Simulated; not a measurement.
**BaPbO3: ¹³⁵Ba nuclear quadrupole resonance**

Cell: an entry of the Crystallography Open Database (COD), its atoms then relaxed with PBE in this cell.

Space group Imma (No. 74); a = 6.0070, b = 8.4760, c = 6.0630 Å.

```csv
site,Wyckoff,site symmetry,x,y,z
Ba,4e,mm2,0.5000,0.7500,0.4938
Pb,4b,2/m..,0.0000,0.0000,0.5000
O5,8g,.2.,0.2500,0.9574,0.2500
O9,4e,mm2,0.0000,0.2500,0.4253
```

One atom of each set is listed; the run and its k-mesh use a cell of 10 atoms with edges of 6.01, 6.01, 6.01 Å.

The numbers come from a DFT calculation (LDA, plane waves and PAW, scalar-relativistic, 420 eV cutoff, Γ-centred 7×7×7 k-points, Fermi–Dirac smearing 0.02 eV).

¹³⁵Ba: I = 3/2, Q = 153.0 mb (year-2017 value). Static lattice, zero field.

Question: At which frequencies do the ¹³⁵Ba NQR lines lie?

Answer: For I = 3/2 there is one line, ν = (|C_Q|/2)(1 + η²/3)^½.

| site | atoms | V_zz (10²¹ V/m²) | C_Q (MHz) | η | line frequencies (MHz) |
| --- | --- | --- | --- | --- | --- |
| Ba | 2 | -6.93 | -25.6 | 0.63 | 13.6 |

Question: And for 137Ba (I = 3/2, Q = 236.0 mb) on Ba?

Answer: C_Q scales with Q to -39.5 MHz, with lines at 21.0 MHz.

At Ba V_zz points along its shortest bond, to O (within 1°).

Without spin–orbit coupling (the program notes it for Ba) the gradients can shift by some per cent, and by up to a factor of two, as the program warns. With a gap of 0.3 eV on this mesh, the gradients can still move by some per cent as the k-mesh gets denser.

The run behind this (10 atoms in its input) took 7.8 s on 4 threads of Intel Xeon 6975P-C (Granite Rapids), with a peak memory of 0.88 GiB. The command was `dft run input.yaml --threads 4 --pin off --max-ram 8192MiB --backend cpu --events-out ev --progress --plain --runs-dir out`. The host was shared with other jobs. The program was a development build.
